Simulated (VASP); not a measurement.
Runs of VASP 6.6.1 on CuTe. It takes space group F-43m (No. 216, cubic). Conventional cell: a = 6.337 Å, b = 6.337 Å, c = 6.337 Å, α = 90.00°, β = 90.00°, γ = 90.00°. Cu (site symmetry -43m) has 4 Te at 2.74 Å as nearest neighbours. Te (site symmetry -43m) has 4 Cu at 2.74 Å as nearest neighbours. The cell comes from a database or a generator and needn't be the stable form of this composition.

```csv
level,spin,U,fixed moment (μB),gap on the mesh (eV),pressure (GPa),moment (μB)
PBEsol+U,"collinear, ferromagnetic start",Cu d U = 6 eV,-,none,-8.7,0.00
r2SCAN+U,"collinear, ferromagnetic start",Cu d U = 7 eV,-,none,(a),0.00
PBEsol+U,"collinear, ferromagnetic start",Cu d U = 6 eV,0,-,-8.6,0.00
PBEsol+U,"collinear, random start",Cu d U = 3 eV,-,none,-9.0,0.00
PBEsol+U,off,Cu d U = 3 eV,-,none,-9.0,-
```

Alike in all rows: task single point; potentials or basis VASP PAW PBE potentials, release 64 (Cu, Te); cell as given; k mesh 5 × 5 × 5; cutoff (eV) 520; smearing gaussian 0.05 eV.

Question: Estimate the missing entries.

Answer: (a) -7.5.

Caveats: the PAW data sets were made with another functional, which shifts forces and pressure a little; the U is typed as a test and isn't derived for this compound; the total moment is fixed, so each spin has its own Fermi level (some runs); U without spin polarisation on a metal has little footing (some runs).

A k mesh can miss the band edges, and the runs leave out spin-orbit coupling on Te.

A gap of «none» marks a metal or a gap under the smearing width.

Wall time of the runs with 2 atoms in the input: PBEsol+U single point (4 runs), 17 to 40 s each; r2SCAN+U single point, 78 s. They ran on one MPI rank of Intel Xeon Platinum 8488C (Sapphire Rapids). Launch command: `mpirun -np 1 vasp_std > vasp.out`. Each time covers all that its run computed. The hosts were shared with other jobs.
